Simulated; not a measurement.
## HgPd, all-electron reference calculation

This is generated HgPd built from an hcp lattice with alternating layers and then distorted, one atom being moved towards a neighbour.

PBE, LAPW, all electrons, scalar relativity, no spin–orbit coupling, Dirac core shells, point nuclei. Brillouin zone: 3×3×2 (shift 0.0, 0.0, 0.5 mesh steps), Fermi–Dirac smearing of 0.15 eV; a denser mesh would shift the values. In metals such a mesh can move stress, forces and moments by their own size. No spin polarisation. Labels count atoms in the order given.

```
CELL_PARAMETERS angstrom
3.01716 -0.01567 0.06397
-1.52215 2.60045 -0.01754
0.10447 0.02725 4.42441
ATOMIC_POSITIONS crystal
Hg 0.56855 0.35028 0.20694
Pd 0.01873 0.07651 0.61930
```

| atom | Fx (eV/Å) | Fy (eV/Å) | Fz (eV/Å) |
| --- | --- | --- | --- |
| Hg1 | 2.804 | 1.492 | -6.611 |
| Pd2 | -2.804 | -1.492 | 6.611 |

Stress tensor (GPa, compression positive):
```
 26.39  10.02 -21.88
 10.02  16.90 -12.29
-21.88 -12.29  44.89
```

- Pressure: 29.39 GPa
- Largest force: 7.334 eV/Å
